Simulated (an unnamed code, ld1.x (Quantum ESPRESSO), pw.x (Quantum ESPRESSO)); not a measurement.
pw.x on fcc Ti: one setting changed

Potential: norm-conserving Troullier–Martins (Kleinman–Bylander form), ld1.x (Quantum ESPRESSO) 7.5, PBE; core [Ar], reference 3d2 4s2 4p0; waves: 4s (bound): rc 2.75 bohr; 4p (bound, empty): rc 2.90 bohr; 3d (bound): rc 2.70 bohr; local part: all-electron potential smoothed inside 2.20 bohr (lloc = -2); core correction: a·sin(br)/r model core inside 1.45 bohr.

The reference run (k-mesh 14³, cutoffs 50/200 Ry, Fermi–Dirac 0.01 Ry, mixing_beta 0.4, conv_thr 1e-9, no spin) gives 0.59 GPa at 17.482 Å³/atom, where all-electron LAPW gives -0.10 GPa. This run, with its own iteration cap, changes ecutwfc (ecutrho with it) to 5, a wrong or extreme entry chosen on purpose.

```
&control
  calculation='scf', prefix='x', pseudo_dir='./', outdir='./tmp', tstress=.true., disk_io='none'
/
&system
  ibrav=0, nat=1, ntyp=1, ecutwfc=5, ecutrho=20, nbnd=9,
  occupations='smearing', smearing='fd', degauss=0.01
/
&electrons
  conv_thr=1e-09, mixing_beta=0.4, electron_maxstep=70
/
ATOMIC_SPECIES
Ti 1.0 Ti.UPF
CELL_PARAMETERS angstrom
  0.00000000 2.05993590 2.05993590
  2.05993590 0.00000000 2.05993590
  2.05993590 2.05993590 0.00000000
ATOMIC_POSITIONS crystal
Ti 0.0000 0.0000 0.0000
K_POINTS automatic
14 14 14 0 0 0
```

```bash
pw.x < Ti.scf.in > Ti.scf.out
```

How does the run end?

It stops with "cdiaghg: S matrix not positive definite". For a norm-conserving file S is the identity; the message here most likely means that the Davidson subspace became linearly dependent in so small a basis.

```
Message from routine setup:
     using ibrav=0 with symmetry is DISCOURAGED, use correct ibrav instead
     lattice parameter (alat)  =       5.5051  a.u.
     unit-cell volume          =     117.9744 (a.u.)^3
     number of electrons       =         4.00
     number of Kohn-Sham states=            9
     kinetic-energy cutoff     =       5.0000  Ry
     charge density cutoff     =      20.0000  Ry
     scf convergence threshold =      1.0E-09
     Exchange-correlation= PBE
     number of k points=   104  Fermi-Dirac smearing, width (Ry)=  0.0100
     iteration #  1     ecut=     5.00 Ry     beta= 0.40
     Error in routine cdiaghg (36):
     S matrix not positive definite
```

The run took about 0.1 s on one core of a shared host (Neoverse-V1, 32 threads, 247 GiB, load 25).
